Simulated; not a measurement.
# ZrO2 (fluorite): other levels of theory at one geometry

Task: rerun one cell of ZrO2 (fluorite) with changes to the functional and spin–orbit coupling, and weigh what each level gives against its time.

Method: DFT at several levels, plane waves, PAW.

4 further runs of the same task are left out: 3 that didn't finish, 1 set aside as unsound or not needed. Runs told in other sessions of the task aren't counted.

### 1 Starting point

It takes space group Fm-3m (No. 225, cubic). Conventional cell: a = 5.116 Å, b = 5.116 Å, c = 5.116 Å, α = 90.00°, β = 90.00°, γ = 90.00°. Around Zr (site symmetry m-3m) lie 8 O at 2.22 Å. O (site symmetry -43m) is surrounded by 4 Zr at 2.22 Å.

Coordinates:

```cif
data_structure
_symmetry_space_group_name_H-M 'P 1'
_symmetry_Int_Tables_number 1
_cell_length_a 3.6174
_cell_length_b 3.6174
_cell_length_c 3.6174
_cell_angle_alpha 60.000
_cell_angle_beta 60.000
_cell_angle_gamma 60.000
_cell_volume 33.47
loop_
_atom_site_label
_atom_site_type_symbol
_atom_site_fract_x
_atom_site_fract_y
_atom_site_fract_z
_atom_site_occupancy
Zr1 Zr 0.00000 0.00000 0.00000 1
O1 O 0.25000 0.25000 0.25000 1
O2 O 0.75000 0.75000 0.75000 1
```

An earlier run at PBE left this cell at 11.157 Å³/atom and 0.01 GPa (12×12×12 mesh), gap on the mesh 3.32 eV.

Levels to run: PBE+SOC; r²SCAN; PBEsol; LDA; HSE06. Hardware: 2 threads of Arm Neoverse V1, shared host.

### 2 PBE+SOC

The input, input.yaml:

```yaml
crystal:
  lattice:
    - [0.0, 2.5579054395, 2.5579054395]
    - [2.5579054395, 0.0, 2.5579054395]
    - [2.5579054395, 2.5579054395, 0.0]
  atoms:
    - { symbol: Zr, position: [0.0, 0.0, 0.0] }
    - { symbol: O, position: [0.25, 0.25, 0.25] }
    - { symbol: O, position: [0.75, 0.75, 0.75] }
basis:
  ecutwfc: 420
  ecutrho_ratio: 4
kpoints:
  mp_grid: { grid: [12, 12, 12] }
hamiltonian:
  xc: pbe
scf:
  occupations: { method: gaussian, width: 0.05 }
output:
  forces: true
  stress: true
  eigenvalues: true
  populations: true
  dos: { projected: true, de: 0.02 }
  write_density: true
  write_potential: true
  elf: true
  volumetric_format: npy
magnetization:
  noncollinear: true
  spin_orbit: true
```

Launch:

```console
$ dft run input.yaml --threads 2 --pin off --max-ram 2662MiB --backend cpu --events-out ev --progress --plain --runs-dir out
```

Log:

```text
Warning: RAYON_NUM_THREADS=2 ignored (pool sized by the plan → 2); use --threads N
Engine: dft, aarch64-unknown-linux-gnu
Pseudopotentials: kind: paw_fr
Pseudopotential: Zr, paw_fr, valence charge 12, recommended cutoff 420 eV (normal), Zr.paw#standard-fr
Pseudopotential: O, paw_fr, valence charge 6, recommended cutoff 420 eV (normal), O.paw#standard-fr
Functional definition: PBE
  parameter kappa = 0.804
  parameter beta = 0.06672455060314922
  exchange = pbe_x(kappa = kappa, mu = beta*pi^2/3)
  correlation = pbe_c(beta = beta)
non-collinear run that drives no moment, with spin-orbit: no starting moment large enough to seed its density (crystal.atoms[].spin), no starting occupations that ask for one, no magnetisation constraint and no magnetic field, so the semilocal B_xc is pinned to zero
Crystal: 3 atoms, lattice volume = 33.472 Å³
Basis set: ecut = 420 eV, 645 PW (Γ), exchange–correlation on 50×50×50 points (8 copies of the dense FFT grid, shifted against one another)
Bands: 32, of which v1, the nominal top of the filled ones, is band 24 counted from 1 (23 counted from 0)
Symmetry: 48 space group operations + 48 with time reversal
Magnetic group: BNS 225.117 (UNI 1619), of the structure as read, at distance tolerance 3.2e-5 Å
k-points: 72 of 1728
Projection manifold: j_resolved (fully-relativistic pseudo-atomic orbitals)
Non-local potential: Zr, projectors of the file, l = 0: 3, l = 1: 4, l = 2: 4, l = 3: 4
Non-local potential: O, projectors of the file, l = 0: 2, l = 1: 4, l = 2: 2
PAW form: soft (Blöchl's): semilocal exchange-correlation on the pseudo side does not see the compensation charge
PAW one-centre angular grid: Zr, 590 points (default); XC on 64 Gauss nodes
PAW one-centre angular grid: O, 110 points (default); XC on 64 Gauss nodes
Initial density: superposition of atomic densities (chi_scale 0.1, normalization cell, long waves kept (reshape's long-wave potential 0.00 eV rms))
Initial wavefunctions: pseudopotential atomic-orbital guess
Functional: x = pbe(κ = 0.804, μ = 0.2195149727645171), c = pbe(β = 0.06672455060314922)
SCF iter   1: F=—  HF=-5324.782372 eV  |F-HF|=—  |Δ(HF+E_count)|=         —  Δρ=5.73e-2  dr2=1.10e0  dr2_m=0.00e0 (ungated)  ethr=3.10e-3  |M|=0.00e0 ∫|m|=0.00e0 μB  |m|>n=0.0e0 m-floor=0.0e0 τ_xc=0.0e0  β_m=0.30  ⟨swp⟩=6.1  Hψ=5475  notcnv=0
preconditioner: auto → none  [insulator: Δε(μ)=3.776 eV  Ē_g=17.336 eV  σ=0.050 eV  W_gap=1.00  n_scr=14 (ndim 8)  ℏωp=30.1 eV  f_vac=0.000  D(μ)=0.00/eV (n_scr^D=0)  ε∞_Penn≈4.0]
SCF iter   2: F=—  HF=-5324.639539 eV  |F-HF|=—  |Δ(HF+E_count)|=   1.43e-1  Δρ=3.65e-2  dr2=2.76e-1  dr2_m=0.00e0 (ungated)  ethr=3.10e-3  |M|=0.00e0 ∫|m|=0.00e0 μB  |m|>n=0.0e0 m-floor=0.0e0 τ_xc=0.0e0  β_m=0.38  ⟨swp⟩=2.4  Hψ=1951  notcnv=0  defer=264
SCF iter   3: F=—  HF=-5324.659563 eV  |F-HF|=—  |Δ(HF+E_count)|=   2.00e-2  Δρ=1.68e-2  dr2=7.76e-2  dr2_m=0.00e0 (ungated)  ethr=1.15e-3  |M|=0.00e0 ∫|m|=0.00e0 μB  |m|>n=0.0e0 m-floor=0.0e0 τ_xc=0.0e0  β_m=0.44  ⟨swp⟩=2.4  Hψ=1689  notcnv=0  defer=272
SCF iter   4: F=—  HF=-5324.676530 eV  |F-HF|=—  |Δ(HF+E_count)|=   1.70e-2  Δρ=3.67e-3  dr2=2.06e-3  dr2_m=0.00e0 (ungated)  ethr=3.23e-4  |M|=0.00e0 ∫|m|=0.00e0 μB  |m|>n=0.0e0 m-floor=0.0e0 τ_xc=0.0e0  β_m=0.56  ⟨swp⟩=2.3  Hψ=1631  notcnv=0  defer=272
SCF iter   5: F=—  HF=-5324.677605 eV  |F-HF|=—  |Δ(HF+E_count)|=   1.07e-3  Δρ=3.91e-4  dr2=1.53e-5  dr2_m=0.00e0 (ungated)  ethr=8.60e-6  |M|=0.00e0 ∫|m|=0.00e0 μB  |m|>n=0.0e0 m-floor=0.0e0 τ_xc=0.0e0  β_m=0.72  ⟨swp⟩=2.1  Hψ=1863  notcnv=0  defer=272
SCF iter   6: F=—  HF=-5324.677613 eV  |F-HF|=—  |Δ(HF+E_count)|=   8.36e-6  Δρ=8.06e-5  dr2=5.52e-7  dr2_m=0.00e0 (ungated)  ethr=6.39e-8  |M|=0.00e0 ∫|m|=0.00e0 μB  |m|>n=0.0e0 m-floor=0.0e0 τ_xc=0.0e0  β_m=0.85  ⟨swp⟩=2.4  Hψ=1926  notcnv=0  defer=272
SCF iter   7: F=-5324.677615 eV  HF=-5324.677615 eV  |F-HF|=5.83e-9  |Δ(HF+E_count)|=   1.31e-6  Δρ=3.56e-6  dr2=2.56e-9  dr2_m=0.00e0 (ungated)  ethr=4.17e-10  |M|=0.00e0 ∫|m|=0.00e0 μB  |m|>n=0.0e0 m-floor=0.0e0 τ_xc=0.0e0  ⟨swp⟩=13.0  Hψ=8314  notcnv=0
SCF 1 converged in 7 iterations: F = -5324.677615 eV  dr2 = 2.56e-9
SCF converged after 7 iterations
Magnetization: |M| = 0.0000 μB,  M = (+0.0000, +0.0000, +0.0000) μB
Absolute magnetization: 0.0000 μB (∫|m|)
  site 0: m = (+0.0000, +0.0000, +0.0000) μB, |m| = 0.0000 μB  (R = 0.91 Å)
  site 1: m = (+0.0000, +0.0000, +0.0000) μB, |m| = 0.0000 μB  (R = 0.91 Å)
  site 2: m = (+0.0000, +0.0000, +0.0000) μB, |m| = 0.0000 μB  (R = 0.91 Å)
Free energy (F): -5324.677615 eV
Harris-Foulkes:  -5324.677615 eV  (|F-HF|=5.83e-9)
Internal energy: -5324.677615 eV  (E = F + TS)
E sigma→0 (E₀):  -5324.677615 eV
Fermi energy:    13.566866 eV
--- Per-component energies (eV) ---
  E_band       = -66.773020
  E_kinetic    = 686.497735
  E_local      = -1151.711383  (includes V_loc(G=0)·N_el)
  E_nonlocal   = 171.156509
  E_hartree    = 379.868959
  E_xc         = -311.720734
  E_vxc        = -382.520186  (∫ρ·V_xc dr)
  E_paw        = -3269.550660  (= ΣΔE_a)
  E_vpaw       = -149.937498  (= ΣTr[D̂ρ^β])
  E_aug_tail   = 0.004986  (compensation charges beyond the density's cutoff)
  E_ewald      = -1829.223026
  E_smearing   = -0.000000  (= −TS)
  E_closure    = 0.000000  (closes the sum)
  Σ components = -5324.677615   (vs F -5324.677615, Δ=0.00e0)
--- Forces (eV/Å), atoms counted from 1 ---
  atom   1  Zr    -0.00000000     0.00000000     0.00000000
  atom   2  O      0.00000000    -0.00000000     0.00000000
  atom   3  O     -0.00000000     0.00000000     0.00000000
  max |Σ_I F_I| component: 1.81e-18 eV/Å
--- Stress (GPa, compression-positive) ---
        0.001130       0.000000      -0.000000
        0.000000       0.001130       0.000000
        0.000000      -0.000000       0.001130
  P = ⅓ Tr σ = 0.0011 GPa (0.011 kbar)
--- Band table (eV; the first three rows and the last of 72) ---
  k-point 0: bands = ["-36.2341", "-36.2341", "-15.2807", "-15.2807", "-13.4929", "-13.4929", "-13.4929", "-13.4929", "-6.2178", "-6.2178", "-3.7133", "-3.7133", "6.7616", "6.7616", "6.7646", "6.7646", "6.7646", "6.7646", "11.3320", "11.3320", "11.4027", "11.4027", "11.4027", "11.4027", "15.2263", "15.2263", "15.2263", "15.2263", "18.3747", "18.3747", "21.0618", "21.0618"]
  k-point 1: bands = ["-36.2312", "-36.2312", "-15.2961", "-15.2961", "-13.5300", "-13.5300", "-13.4976", "-13.4976", "-6.1212", "-6.1212", "-3.7843", "-3.7843", "6.8295", "6.8295", "6.8321", "6.8321", "6.9501", "6.9501", "11.1820", "11.1820", "11.2482", "11.2482", "11.2713", "11.2713", "15.3588", "15.3588", "15.3643", "15.3643", "18.6175", "18.6175", "20.8201", "20.8201"]
  k-point 2: bands = ["-36.2234", "-36.2234", "-15.3394", "-15.3394", "-13.6257", "-13.6257", "-13.5107", "-13.5107", "-5.8669", "-5.8669", "-3.9588", "-3.9588", "7.0149", "7.0149", "7.0183", "7.0183", "7.4549", "7.4549", "10.7751", "10.7751", "10.9249", "10.9249", "10.9676", "10.9676", "15.6448", "15.6448", "15.6645", "15.6645", "18.9820", "18.9820", "20.4530", "20.4530"]
  k-point 71: bands = ["-36.1765", "-36.1765", "-15.5735", "-15.5735", "-13.9746", "-13.9746", "-13.7664", "-13.7664", "-4.5658", "-4.5658", "-4.4704", "-4.4704", "7.2295", "7.2295", "7.3102", "7.3102", "9.5301", "9.5301", "9.5824", "9.5824", "10.5491", "10.5491", "11.7099", "11.7099", "16.2835", "16.2835", "16.4113", "16.4113", "18.0414", "18.0414", "18.0963", "18.0963"]
--- Löwdin populations: 3 sites ---
  site symbol       q [e]
     0     Zr     10.5104
     1      O      6.6937
     2      O      6.6937
  spilling = 0.004259 (of n_electrons = 24.000000)
```

Run time: 9.3 s. Hardware: 2 threads of Arm Neoverse V1, shared host; peak memory 0.46 GiB.

In short: volume 11.157 Å³/atom, pressure 0.00 GPa, gap on the mesh 3.32 eV.

States per cell in windows of 1 eV (zero at the valence-band top), total and by projection:

| from | to | total | O 2p | Zr 4d |
| --- | --- | --- | --- | --- |
| -7 | -6 | 0.00 | 0.00 | 0.00 |
| -6 | -5 | 0.37 | 0.25 | 0.10 |
| -5 | -4 | 2.68 | 1.87 | 0.72 |
| -4 | -3 | 2.55 | 2.03 | 0.38 |
| -3 | -2 | 1.68 | 1.40 | 0.18 |
| -2 | -1 | 2.97 | 2.59 | 0.28 |
| -1 | 0 | 1.75 | 1.63 | 0.08 |
| 0 | 1 | 0.00 | 0.00 | 0.00 |
| 1 | 2 | 0.00 | 0.00 | 0.00 |
| 2 | 3 | 0.00 | 0.00 | 0.00 |
| 3 | 4 | 1.33 | 0.10 | 1.20 |
| 4 | 5 | 2.67 | 0.31 | 2.31 |

The projection uses the shells of the potentials' files: it has no valence p orbitals on Zr, so such weight is missing from the shares.

The maps below are laid out on this run's own conventional cell (a, b, c = 5.116, 5.116, 5.116 Å).

Density in a lattice plane of the grid's cell (edges 5.12 and 5.12 Å, at 0.250 of the third edge), which holds O.

Ten even steps from '0' (0.13 e/Å³) to '9' (7.12 e/Å³):
```
000000000000000000000000
000001110000000001110000
000013331000000013331000
000146864100000146864100
000258985200000258985200
000146864100000146864100
000013331000000013331000
000001110000000001110000
000000000000000000000000
000000000000000000000000
000000000000000000000000
000001110000000001110000
000013331000000013331000
000146864100000146864100
000258985200000258985200
000146864100000146864100
000013331000000013331000
000001110000000001110000
000000000000000000000000
000000000000000000000000
```
Columns run along the first of these edges and rows up along the second, over one cell in 24 and 20 even steps from the bottom left corner. Atoms in the plane (fractional): O at (0.25, 0.25), O at (0.75, 0.75), O at (0.25, 0.75), O at (0.75, 0.25).

ELF in the same plane.

Ten even steps from '0' (0.04) to '9' (0.81):
```
000123332100000123332100
002578887520002578887520
015899999851015899999851
027998789972027998789972
027996469972027996469972
027998789972027998789972
015899999851015899999851
002578887520002578887520
000123332100000123332100
000000000000000000000000
000123332100000123332100
002578887520002578887520
015899999851015899999851
027998789972027998789972
027996469972027996469972
027998789972027998789972
015899999851015899999851
002578887520002578887520
000123332100000123332100
000000000000000000000000
```
Columns run along the first of these edges and rows up along the second, over one cell in 24 and 20 even steps from the bottom left corner. Atoms in the plane (fractional): O at (0.25, 0.25), O at (0.75, 0.75), O at (0.25, 0.75), O at (0.75, 0.25).

Both are smooth fields of the valence electrons: close to the nuclei they are not physical.

Outside the cores ELF peaks at 0.83 in the shell around O, 0.6 Å from O.

ELF in the plane through atom 1 (Zr) and two of its nearest O neighbours, 7.2 Å on a side, that atom in the middle and its first bond to the right.

Ten even steps from '0' (0.00) to '9' (0.82):
```
9973100000026999961289996
4321000134311366520013433
4798511589984111100002579
9868952897899510000016997
9715962995599610000027994
8989831699998300000013899
1455311146642100013321257
0125786311367730158986211
0489999823997993289899730
1599559935960695399559951
0379989823997993289999840
1126898510377631136875210
7521233100012466411135541
9983100000038999961389898
4997200000169955992695179
7996100000159987982598689
9752000011114899851158974
3343100256631134310001234
6999821699996200000013799
```
Atoms in the plane (Å from the middle): O (0.7, -2.1), O (-2.2, 0.0), Zr (3.0, -2.1), O (2.2, 0.0), Zr (0.0, 0.0), O (-0.7, 2.1), Zr (-3.0, 2.1).

[end of part 1 of 3]
